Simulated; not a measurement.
## Mg started in the widest void in rocksalt PbTe, 65 atoms, charge +2

All numbers come from an electronic-structure code (PAW, plane waves, no spin–orbit coupling) at the single k point (¼, ¼, ¼) without its symmetry partners. The atoms were relaxed with PBEsol in a fixed cell; other functionals are single points on those atoms unless said otherwise. The valence top and gap of the host come from its small cell on a dense mesh, with the band extrema sought between the mesh points, lined up by the mean potential, PBEsol gap 0.64 eV, r²SCAN gap 0.99 eV. The charge correction uses an assumed dielectric constant of 400.

Cell: a = 12.880 Å, b = 12.880 Å, c = 12.880 Å, α = 90.00°, β = 90.00°, γ = 90.00°.

Nearest atoms after relaxation, from the placed atom (for vacancies from the middle of the vacant sites): Te at 2.78 Å, Te at 2.78 Å, Te at 2.78 Å, Te at 2.79 Å, Pb at 3.17 Å, Pb at 3.17 Å, Pb at 3.17 Å, Pb at 3.18 Å.

Chemical potentials μ are those of reference phases of the elements at zero temperature by the same functional (the usual solids, diamond for C, grey Sn, and the molecules H2, N2, O2, F2, Cl2, Br2 and S8).

| functional | E(defect) − E(host) − Σ nμ + q·E_VBM (eV) | monopole (eV) | alignment (eV) | formation energy at E_F = VBM (eV) | moment (μB) | wall time, shared host |
| --- | --- | --- | --- | --- | --- | --- |
| PBEsol | -1.15 | 0.02 | 0.23 | -0.90 | 0 (no spin) | 8.8 s on NVIDIA GB200 (relaxation) |

**Question.** Estimate the formation energy and moment that r²SCAN gives on these atoms.

**Answer.** -0.78 eV at E_F = VBM (-1.04 eV before the monopole term 0.02 eV and the alignment 0.24 eV), moment 0 (no spin).

**Question.** How does the monopole term follow by hand for this cubic cell?

**Answer.** q²·α·e²/(4πε₀)/(2εL) with the Madelung constant α = 2.837 and e²/4πε₀ = 14.40 eV·Å: 4 × 2.837 × 14.40 / (2 × 400 × 12.880) = 0.02 eV.

r²SCAN one-electron levels near the gap (the ten most localised at most), from the host's valence top, not corrected for the charge's images:

| level (eV) | spin | filling | atoms sharing it | element of the atom with most weight |
| --- | --- | --- | --- | --- |
| -0.25 | both | 2.00 | 46.3 | spread |
| -0.25 | both | 2.00 | 46.3 | spread |
| -0.23 | both | 2.00 | 40.6 | spread |
| 1.28 | both | 0.00 | 41.1 | spread |

All elements are taken at their own reference at once; growth conditions shift these energies, within the limits that competing phases set.

One k point and a cell of this size can leave errors of several tenths of an eV in such numbers.
